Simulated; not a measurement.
## Structures of CsCd₃: which is lowest?

Plane-wave DFT with scalar-relativistic PAW potentials, cutoff 420 eV, Γ-centred meshes chosen by cell and gap, Gaussian smearing with energies taken to zero width. Every cell was relaxed (cell and atoms) in a run of its own, within the symmetry of its start. Functional: PBE.

Relaxed structures (starts from databases or built by putting these elements on another compound's sites):
A. Pm-3n, 8 atoms in the computed cell, a = 6.736 Å; sites (symmetry × multiplicity) Cs m-3. × 2, Cd -4m.2 × 6; start: built
B. Fm-3m, 4 atoms in the computed cell, a = 8.427 Å; sites (symmetry × multiplicity) Cs m-3m × 4, Cd -43m × 8 + m-3m × 4; start: built

Task: Rank them by energy. Could pressure change the order?

Result:
| structure | group | E − E(lowest) (meV/atom) | V (Å³/atom) | gap on mesh (eV) |
| --- | --- | --- | --- | --- |
| B | Fm-3m | 0.0 | 37.41 | 0.00 |
| A | Pm-3n | 10.9 | 38.20 | 0.00 |

B is lowest, 11 meV/atom under A. The lowest is also the densest of these, so pressure wouldn't bring one of the others in at first order. Other structures may lie lower than all of these, and vibrations aren't counted.

Spin-orbit coupling is left out, which matters for the bands of heavy elements.

Run times: of two timed runs behind this (PBE cell relaxation; inputs of 4 to 8 atoms), the shorter took 28 s of wall time and the longer 65 s, on one thread of Arm Neoverse V2 or Intel Xeon 6975P-C (Granite Rapids). The hosts were shared, so the times are rough. The program was a development build.
